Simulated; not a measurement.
The calculation used an electronic-structure code, DFT PBE, scalar-relativistic, plane waves, PAW. Settings: cutoff 420 eV, Γ-centred meshes spaced at most about 0.3 Å⁻¹, and about 0.25 Å⁻¹ or finer for metals (2π included), Gaussian smearing. Cells run with spin keep no moment; the others have no spin polarisation.

Temperature and zero-point effects are left out.

Compare these two cells of InWS3, each relaxed at this level.

A.

```yaml
crystal:
  lattice:
    - [6.90984, 0.00000, 0.00000]
    - [-3.45492, 5.98410, 0.00000]
    - [0.00000, 0.00000, 5.59047]
  atoms:
    - { symbol: In, position: [0.33333, 0.66667, 0.75000] }
    - { symbol: In, position: [0.66667, 0.33333, 0.25000] }
    - { symbol: W, position: [0.00000, 0.00000, 0.00000] }
    - { symbol: W, position: [0.00000, 0.00000, 0.50000] }
    - { symbol: S, position: [0.16565, 0.83435, 0.25000] }
    - { symbol: S, position: [0.83435, 0.66870, 0.75000] }
    - { symbol: S, position: [0.33130, 0.16565, 0.75000] }
    - { symbol: S, position: [0.83435, 0.16565, 0.75000] }
    - { symbol: S, position: [0.66870, 0.83435, 0.25000] }
    - { symbol: S, position: [0.16565, 0.33130, 0.25000] }
```

B.

```yaml
crystal:
  lattice:
    - [4.75890, 0.00000, 0.00000]
    - [0.00000, 4.75890, 0.00000]
    - [0.00000, 0.00000, 4.75890]
  atoms:
    - { symbol: In, position: [0.50000, 0.50000, 0.50000] }
    - { symbol: W, position: [0.00000, 0.00000, 0.00000] }
    - { symbol: S, position: [0.50000, 0.00000, 0.00000] }
    - { symbol: S, position: [0.00000, 0.50000, 0.00000] }
    - { symbol: S, position: [0.00000, 0.00000, 0.50000] }
```

Problem. Which is lower in energy, and by how much?

Solution. A is lower, by 130 meV/atom. A has the hexagonal perovskite (2H) type, space group P6_3/mmc (No. 194), 23.1 Å³/atom and no gap on its mesh; B has the cubic perovskite type, space group Pm-3m (No. 221), 21.6 Å³/atom and no gap. The lower one is the more open, so pressure narrows the difference. In A, In has 12 S at 3.44–3.45 Å; W has 6 S at 2.43 Å and 2 W at 2.80 Å; S has 2 W at 2.43 Å, 8 S at 3.43–3.48 Å and 4 In at 3.44–3.45 Å. In B, In is surrounded by 12 S at 3.37 Å; around W lie 6 S at 2.38 Å; around S lie 2 W at 2.38 Å, 4 In at 3.37 Å and 8 S at 3.37 Å. Both come from invented guesses.

These runs have no spin–orbit coupling, which can matter for W. Cells relaxed within their symmetry can be saddle points.
